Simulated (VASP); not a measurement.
Crystal: BeCdO2.

```
Be Cd O
1.0
     2.86293    0.00000    0.00000
     0.00000    2.86293    0.00000
     0.00000    0.00000    6.11318
Be Cd O
1 1 2
Direct
  0.00000 0.00000 0.50000
  0.00000 0.00000 0.00000
  0.50000 0.50000 0.21500
  0.50000 0.50000 0.78500
```

The cell was built by a generator and needn't be a form met in nature.

| Item | Value |
| --- | --- |
| Program | VASP 6.6.1 |
| Task | relaxation of cell and atoms |
| Functional | PBE |
| Potentials or basis | VASP PAW PBE potentials, release 64 (Be, Cd, O) |
| Cutoff | 520 eV |
| k mesh | 5 × 5 × 3 |
| Occupations | gaussian, width 0.15 eV |
| Spin | no spin polarisation |

At the start: pressure -9.7 GPa; volume 12.53 Å³/atom.

How do energy, volume and symmetry change on relaxing?

Over 9 steps the energy falls by 550.9 meV/atom and the volume is 9.87 Å³/atom (-21.2 %); space group P4/mmm (No. 123, to 0.05 Å).

Step by step:
```tsv
step	energy change (eV)	largest force (eV/Å)	pressure (GPa)	volume (Å³)
1	0.0000	2.8376	-9.66	50.11
2	-1.2207	2.7354	-6.89	44.74
3	-1.3889	0.3860	11.92	37.91
4	-1.6191	2.1533	0.99	41.08
5	-1.6380	1.8799	2.62	40.28
6	-2.0576	1.0440	2.91	38.90
7	-2.0662	0.6654	2.52	39.07
8	-2.1554	0.3444	-1.00	39.72
9	-2.2038	0.0177	-0.03	39.50
```

Final structure:
```
Be Cd O
1.0
     2.67627    0.00000    0.00000
     0.00000    2.67627    0.00000
     0.00000    0.00000    5.51463
Be Cd O
1 1 2
Cartesian
  0.0000 0.0000 2.7573
  0.0000 0.0000 0.0000
  1.3381 1.3381 1.5846
  1.3381 1.3381 3.9300
```

Caveat: the k mesh is coarse (spacing up to 0.44 Å⁻¹), so the values aren't converged; the volume moved by over 15 % at a fixed basis, so the end points are rough.

Time and hardware: the PBE cell relaxation behind this (4 atoms in its input) took 16 s on one MPI rank of Intel Xeon 6975P-C (Granite Rapids). Launch command: `mpirun -np 1 vasp_std > vasp.out`. The host was shared with other jobs.
